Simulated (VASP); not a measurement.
A run of VASP 6.6.1:

Contents of INCAR:

```
SYSTEM = LiBr
ALGO     = Fast           ! electronic algorithm
EDIFF    = 1E-7           ! SCF threshold, eV
ENCUT    = 520            ! plane-wave cutoff, eV
GGA      = PE             ! functional
ISIF     = 2              ! what is computed and relaxed
ISMEAR   = -1             ! smearing method
LASPH    = .True.         ! aspherical terms in the spheres
LCHARG   = .False.        ! write CHGCAR
LREAL    = .False.        ! projectors in reciprocal space
LWAVE    = .False.        ! write WAVECAR
NBANDS   = 12             ! bands
NELM     = 100            ! most SCF steps
PREC     = Accurate       ! precision mode
SIGMA    = 0.02           ! smearing width, eV
```

Contents of KPOINTS:

```
k-points
0
Gamma
  8 8 8
  0 0 0
```

The input POSCAR:

```
LiBr
1.0
    3.4830058498      0.0000000000      0.0000000000
    0.0000000000      3.4830058498      0.0000000000
    0.0000000000      0.0000000000      3.4830058498
Li Br
1 1
Direct
    0.0000000000      0.0000000000      0.0000000000
    0.5000000000      0.5000000000      0.5000000000
```

Potentials or basis: VASP PAW PBE potentials, release 64 (Li_sv, Br).

The run is started by

```bash
$ cat potpaw_PBE.64/Li_sv/POTCAR potpaw_PBE.64/Br/POTCAR > POTCAR
$ mpirun -np 1 vasp_std > vasp.out
```

Hardware: 1 thread of Intel(R) Xeon(R) Platinum 8488C (Sapphire Rapids), on a shared host.

How long does it take, and how much memory?

It took 15 s on 1 thread of Intel(R) Xeon(R) Platinum 8488C (Sapphire Rapids) (shared host), peak memory 0.15 GiB. Counts: scf iterations 17, k points 35.
